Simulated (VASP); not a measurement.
# MgO: equation of state in the RPA

MgO, Fm-3m (no. 225), 2 atoms in the cell. PBE, RPA total energies; PAW potentials Mg_GW, O_GW (PBE set).

k mesh of the exchange step: 8 × 8 × 8; Volumes (share of the given one): 0.92, 0.96, 1, 1.04, 1.08.

## Input

INCAR.step1:
```
ISMEAR = 0
SIGMA = 0.05
EDIFF = 1E-8
PREC = Accurate
LASPH = T
LREAL = F
LCHARG = F
ENCUT = 600
GGA = PE
LWAVE = T
ALGO = Normal
KPAR = 4
```

INCAR.step2:
```
ISMEAR = 0
SIGMA = 0.05
EDIFF = 1E-8
PREC = Accurate
LASPH = T
LREAL = F
LCHARG = F
ENCUT = 600
GGA = PE
ALGO = Eigenval
NELM = 1
LWAVE = F
PRECFOCK = Fast
LHFCALC = T
AEXX = 1.0
ALDAC = 0.0
AGGAC = 0.0
HFRCUT = -1
KPAR = 4
```

INCAR.step3:
```
ISMEAR = 0
SIGMA = 0.05
EDIFF = 1E-8
PREC = Accurate
LASPH = T
LREAL = F
LCHARG = F
ENCUT = 600
GGA = PE
ALGO = ACFDT
NOMEGA = 10
LWAVE = F
PRECFOCK = Fast
ESF_SPLINES = T
```

KPOINTS.step1:
```
k-points
0
Gamma
  8 8 8
```

KPOINTS.step3:
```
k-points
0
Gamma
  5 5 5
```

POSCAR.step1:
```
MgO
1.0
    0.0000000000      2.0395201231      2.0395201231
    2.0395201231      0.0000000000      2.0395201231
    2.0395201231      2.0395201231      0.0000000000
Mg O
1 1
Direct
    0.0000000000      0.0000000000      0.0000000000
    0.5000000000      0.5000000000      0.5000000000
```

POSCAR.step4:
```
MgO
1.0
    0.0000000000      2.0686600618      2.0686600618
    2.0686600618      0.0000000000      2.0686600618
    2.0686600618      2.0686600618      0.0000000000
Mg O
1 1
Direct
    0.0000000000      0.0000000000      0.0000000000
    0.5000000000      0.5000000000      0.5000000000
```

POSCAR.step7:
```
MgO
1.0
    0.0000000000      2.0970013927      2.0970013927
    2.0970013927      0.0000000000      2.0970013927
    2.0970013927      2.0970013927      0.0000000000
Mg O
1 1
Direct
    0.0000000000      0.0000000000      0.0000000000
    0.5000000000      0.5000000000      0.5000000000
```

POSCAR.step10:
```
MgO
1.0
    0.0000000000      2.1245966808      2.1245966808
    2.1245966808      0.0000000000      2.1245966808
    2.1245966808      2.1245966808      0.0000000000
Mg O
1 1
Direct
    0.0000000000      0.0000000000      0.0000000000
    0.5000000000      0.5000000000      0.5000000000
```

POSCAR.step13:
```
MgO
1.0
    0.0000000000      2.1514931650      2.1514931650
    2.1514931650      0.0000000000      2.1514931650
    2.1514931650      2.1514931650      0.0000000000
Mg O
1 1
Direct
    0.0000000000      0.0000000000      0.0000000000
    0.5000000000      0.5000000000      0.5000000000
```

Commands (each step's output is kept before the next begins):
```
cat potpaw_PBE.64/Mg_GW/POTCAR potpaw_PBE.64/O_GW/POTCAR > POTCAR
cp INCAR.step1 INCAR
cp KPOINTS.step1 KPOINTS
cp POSCAR.step1 POSCAR
mpirun -np 4 vasp_std > vasp.out
cp INCAR.step2 INCAR
mpirun -np 4 vasp_std > vasp.out
rm WAVECAR CHG
cp INCAR.step3 INCAR
cp KPOINTS.step3 KPOINTS
mpirun -np 4 vasp_std > vasp.out
rm WAVECAR CHG
cp INCAR.step1 INCAR
cp KPOINTS.step1 KPOINTS
cp POSCAR.step4 POSCAR
mpirun -np 4 vasp_std > vasp.out
cp INCAR.step2 INCAR
mpirun -np 4 vasp_std > vasp.out
rm WAVECAR CHG
cp INCAR.step3 INCAR
cp KPOINTS.step3 KPOINTS
mpirun -np 4 vasp_std > vasp.out
rm WAVECAR CHG
cp INCAR.step1 INCAR
cp KPOINTS.step1 KPOINTS
cp POSCAR.step7 POSCAR
mpirun -np 4 vasp_std > vasp.out
cp INCAR.step2 INCAR
mpirun -np 4 vasp_std > vasp.out
rm WAVECAR CHG
cp INCAR.step3 INCAR
cp KPOINTS.step3 KPOINTS
mpirun -np 4 vasp_std > vasp.out
rm WAVECAR CHG
cp INCAR.step1 INCAR
cp KPOINTS.step1 KPOINTS
cp POSCAR.step10 POSCAR
mpirun -np 4 vasp_std > vasp.out
cp INCAR.step2 INCAR
mpirun -np 4 vasp_std > vasp.out
rm WAVECAR CHG
cp INCAR.step3 INCAR
cp KPOINTS.step3 KPOINTS
mpirun -np 4 vasp_std > vasp.out
rm WAVECAR CHG
cp INCAR.step1 INCAR
cp KPOINTS.step1 KPOINTS
cp POSCAR.step13 POSCAR
mpirun -np 4 vasp_std > vasp.out
cp INCAR.step2 INCAR
mpirun -np 4 vasp_std > vasp.out
rm WAVECAR CHG
cp INCAR.step3 INCAR
cp KPOINTS.step3 KPOINTS
mpirun -np 4 vasp_std > vasp.out
```

## Result

- RPA volume at rest (Å³/atom): 9.60
- RPA bulk modulus (GPa): 152
- PBE volume at rest (Å³/atom): 9.56
- PBE bulk modulus (GPa): 151
- Exact exchange without correlation: volume at rest (Å³/atom): 9.07
- Exact exchange without correlation: bulk modulus (GPa): 196

Energy against volume (meV/atom, each curve from its lowest point):

| Volume (Å³/atom) | PBE | Exact exchange, no correlation | RPA total |
|---|---|---|---|
| 8.484 | 70.4 | 23.9 | 78.8 |
| 8.853 | 28.3 | 1.6 | 32.4 |
| 9.221 | 6 | 0 | 7.8 |
| 9.59 | 0 | 15.3 | 0 |
| 9.959 | 7.3 | 44.3 | 6 |

VASP 6.6.1 took 2775 s on 4 cores (AMD EPYC 7R43 (Zen 3)), a shared host.
